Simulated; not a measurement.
The cell is a computed one, relaxed with DFT PBE, scalar-relativistic, plane waves, PAW, from a structure search; it needn't be the ground state.

```xyz
4
Lattice="2.8187 0.0000 0.0000 -1.4093 2.4410 0.0000 0.0000 0.0000 5.4721" Properties=species:S:1:pos:R:3 pbc="T T T"
V     0.0000    0.0000    0.0000
Mo    0.0000    0.0000    2.7360
N     0.0000    1.6274    4.1525
N     0.0000    1.6274    1.3196
```

Kinematic powder pattern with Cu Kα radiation (1.5418 Å), neutral-atom form factors and the Lorentz–polarisation factor, no thermal motion; peaks from 8° to 90° over 1 % of the strongest.

**Question.** List the peaks.

**Answer.** The strongest line lies at 50.08°.

| 2θ (°) | d (Å) | I (%) |
| --- | --- | --- |
| 16.20 | 5.472 | 25 |
| 32.73 | 2.736 | 33 |
| 36.82 | 2.441 | 91 |
| 40.46 | 2.229 | 18 |
| 50.00 | 1.824 | 1.8 |
| 50.08 | 1.821 | 100 |
| 63.69 | 1.461 | 4.5 |
| 66.32 | 1.409 | 23 |
| 68.60 | 1.368 | 6.7 |
| 68.78 | 1.365 | 3.7 |
| 75.95 | 1.253 | 18 |
| 78.34 | 1.220 | 9.6 |
| 80.48 | 1.193 | 18 |
| 80.65 | 1.191 | 2.7 |
| 87.46 | 1.115 | 2.6 |
| 87.52 | 1.115 | 19 |

Timing: one of the runs behind this, the PBE cell relaxation (4 atoms in its input), took 42 s of wall time on one thread of Intel Xeon Platinum 8488C (Sapphire Rapids), with a peak memory of 0.48 GiB. The host was shared with other jobs. The program was a development build.
